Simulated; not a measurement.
Method: DFT PBE, scalar-relativistic, plane waves, PAW. Settings: cutoff 420 eV, Γ-centred meshes spaced at most about 0.3 Å⁻¹, and about 0.25 Å⁻¹ or finer for metals (2π included), Gaussian smearing. No spin polarisation.

These are static total energies at zero pressure.

Task: Order these relaxed structures of ScS4 by energy, lowest first, with the energy over the lowest of them.
A. Space group P6_3mc (No. 186), hexagonal, a = 6.758 Å, c = 7.266 Å. Sc is surrounded by 6 S at 2.55–2.62 Å; around S on a site of symmetry m lie 1 S at 2.15 Å and 2 Sc at 2.55–2.62 Å; S on a site of symmetry 3m has 3 S at 2.15 Å.
B. Space group P-3m1 (No. 164), trigonal, a = 3.551 Å, c = 10.813 Å. Around Sc lie 6 S at 2.54 Å; S on its first site has 1 S at 1.89 Å; around S on its second site lie 3 Sc at 2.54 Å.
C. Space group P4/nbm (No. 125), tetragonal, a = 5.568 Å, c = 7.175 Å. Around Sc lie 8 S at 2.70 Å; S is surrounded by 1 S at 2.06 Å and 2 Sc at 2.70 Å.

Result: C (0 meV/atom), B (127 meV/atom), A (214 meV/atom). Counting S atoms around Sc (those within 1.25 times the shortest such distance or 1.15 times the sum of covalent radii, 1.27 where that leaves under three): C has Sc 8; B has Sc 6; A has Sc 6. C holds S–S pairs (shortest 2.06 Å); B holds S–S pairs (shortest 1.89 Å); A holds S–S units of three or more atoms (shortest 2.15 Å). All come from invented guesses.

No dispersion correction is applied, so the spacing and binding between layers, chains or molecules are poorly described (P4/nbm, P-3m1), and this can change margins and order among such cells. In P-3m1 an odd number of electrons in the primitive cell allows no gap without spin; a larger cell or a magnetic state could open one. A magnetic state wasn't ruled out in cells without spin, among them P-3m1. Cells relaxed within their symmetry can be saddle points. Some structure types and database cells were kept out of the candidates from the start, so a known form may be missing.
